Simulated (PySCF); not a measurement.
Runs of PySCF 2.14.0 on F3C2H. The cell holds a molecule in a box, 6 atoms: a = 11.000 Å, b = 12.000 Å, c = 12.000 Å, α = 90.00°, β = 90.00°, γ = 90.00°. 

```tsv
task	level	frozen core bands	conv_tol	grid for exchange and correlation	exxdiv	three-body dispersion term	gap on the mesh (eV)
MP2 correlation energy	HF	5	1e-08 Ha	-	ewald	-	15.75
atomic charges	PBE50	-	1e-07 Ha	Becke, atom-centred	ewald	-	10.75
atomic charges	B97-D+D3(OP)	-	1e-07 Ha	Becke, atom-centred	-	no	5.79
atomic charges	PBE0+D3(BJ)	-	1e-07 Ha	Becke, atom-centred	ewald	no	(a)
```

Alike in all rows: potentials or basis def2-svp (all-electron); no spin polarisation; cell as given; k mesh 1 × 1 × 1; smearing fixed.

Fill in the values left out.

(a) 8.22.

Caveats: this is a molecule in a periodic box at the Γ point, so its band gap is the HOMO-LUMO gap; the basis of atomic orbitals isn't converged, which shifts pressures, moduli and gaps; the basis is small and the box finite, so much correlation energy is missing and levels can be off by tenths of an eV (some runs).

A k mesh can miss the band edges.

Not every run made on this cell is shown here.

Time and hardware: 4 timed runs behind this (inputs of 6 atoms) took 13 to 24 s of wall time each, on 2 threads of Intel Xeon at 2.5 GHz (Skylake/Cascade Lake). The hosts were shared with other jobs.
